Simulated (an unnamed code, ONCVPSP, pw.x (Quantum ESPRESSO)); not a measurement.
From atom to crystal: ONCV potential for hafnium

```
Element                 : hafnium
Generator               : ONCVPSP 4.0.1.1 (patched build)
Type                    : optimised norm-conserving Vanderbilt (ONCV)
Functional              : PBE
Relativity              : scalar-relativistic
Frozen core             : [Kr] 4d10 4f14
Valence charge          : 12
Reference configuration : 5s2 5p6 5d2 6s0.5 (charge +1.5)
Partial waves           : 5s+6s: rc 1.60 bohr, ncon 4, nbas 7, qcut 7 1/bohr, 2 projectors; 5p: rc 1.85 bohr, ncon 3, nbas 6, qcut 8.5 1/bohr, 3 projectors, debl 2.9 Ha; 5d: rc 2.35 bohr, ncon 5, nbas 9, qcut 5.2 1/bohr, 3 projectors, debl 1.6 Ha
Local potential         : polynomial inside 1.02 bohr (lpopt 5, dvloc0 6 Ha)
Core correction         : Teter function, fcfact 5.25, rcfact 1.35
```

Atomic tests: cutoffs needed: 20 Ha and 25 Ha (the cutoffs (Ha) at which the residual kinetic energy of the hardest occupied pseudo-wave falls to 1 and 0.1 mHa per electron); ghost test: no bound ghost flagged; GHOST(+) flagged for s at 108.6 eV, p at 439.9 eV; largest excitation error: -356 meV (all-electron minus pseudo) for 5s1 5p6 5d2 6s2, out of 4 test configurations.

Crystal test: bcc Hf in pw.x 7.5, no spin, 13³ k-points, Fermi–Dirac smearing 0.01 Ry, cutoffs 60/240 Ry. The reference is all-electron LAPW (unnamed code) with the same functional, mesh and smearing; V0 and B0 come from Birch–Murnaghan fits to the pressures at five volumes. Errors are pseudo minus all-electron; Δ is the rms difference of the E(V) curves that follow from these fits, minima aligned, over ±6 % about the mean V0. Mesh and smearing are coarse, so the numbers serve the comparison and aren't converged zero-temperature values; the lattice is a test structure that the element need not adopt.

| V (Å³/atom) | P all-electron (GPa) | P pseudo (GPa) |
| --- | --- | --- |
| 21.255 | 5.72 | 1.17 |
| 21.815 | 2.83 | -1.36 |
| 22.374 | 0.21 | -3.64 |
| 22.933 | -2.14 | -5.70 |
| 23.493 | -4.26 | -7.55 |

All-electron: a0 = 3.553 Å (V0 = 22.42 Å³/atom), B0 = 98.4 GPa.

Pseudopotential: mean pressure error (GPa): -3.89; a0 (Å): 3.504; a0 error (%): -1.38; B0 error (%): -0.9; Δ (meV/atom): 19.7. This is a poor potential for the solid.

**Question.** At the middle volume, how do free energy and pressure move when the wave cutoff is lowered (ecutrho kept at four times it)?

**Answer.**

```
cutoff (Ry)  shift of F (meV/atom)  shift of P (GPa)
         27                +2525.8            -48.60
         36                 +521.0            -18.05
         48                  +31.7             -1.80
```

The run at the middle volume (84 k-points, 9 iterations) took about 11 s on one core of a shared host (Intel(R) Xeon(R) 6975P-C, 192 threads, 756 GiB, load 87).
